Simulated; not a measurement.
Ca$_{2}$Zr$_{2}$Sn$_{3}$Te$_{2}$ (R-3m) at 2 levels of theory

One geometry, relaxed with PBE; plane waves with PAW potentials, scalar-relativistic. No spin polarisation. Gaps are the least over mesh and band path; pressure is positive in compression.

```yaml
crystal:
  lattice:
    - [3.16325, 1.82631, 8.05157]
    - [-3.16325, 1.82631, 8.05157]
    - [0.00000, -3.65261, 8.05157]
  atoms:
    - { symbol: Ca, position: [0.50000, 0.50000, 0.50000] }
    - { symbol: Ca, position: [0.00000, 0.00000, 0.00000] }
    - { symbol: Zr, position: [0.25749, 0.25749, 0.25749] }
    - { symbol: Zr, position: [0.74251, 0.74251, 0.74251] }
    - { symbol: Sn, position: [0.00000, 0.00000, 0.50000] }
    - { symbol: Sn, position: [0.50000, 0.00000, 0.00000] }
    - { symbol: Sn, position: [0.00000, 0.50000, 0.00000] }
    - { symbol: Te, position: [0.62538, 0.62538, 0.62538] }
    - { symbol: Te, position: [0.37462, 0.37462, 0.37462] }
```

| level | cutoff (eV) | k mesh | gap (eV) | pressure (GPa) |
| --- | --- | --- | --- | --- |
| PBE | 420 | 6×6×6 | 0 | 0.0 |

What comes out on the same cell with PBEsol?

| level | cutoff (eV) | k mesh | gap (eV) | pressure (GPa) |
| --- | --- | --- | --- | --- |
| PBEsol | 420 | 6×6×6 | 0 | -2.2 |

Spin-orbit coupling matters for the bands of heavy elements and is left out.

It was reached by relaxing an invented guess, and it needn't be the stable form of this composition.

Wall time of the runs with 9 atoms in the input, where recorded: PBE single point, 4.7 min; PBEsol single point, 4.8 min; PBE cell relaxation (2 runs), 3.4 to 10 min each. They ran on one thread of Arm Neoverse V1. Each time covers all that its run computed. The hosts were shared, so the times are rough. The program was a development build.
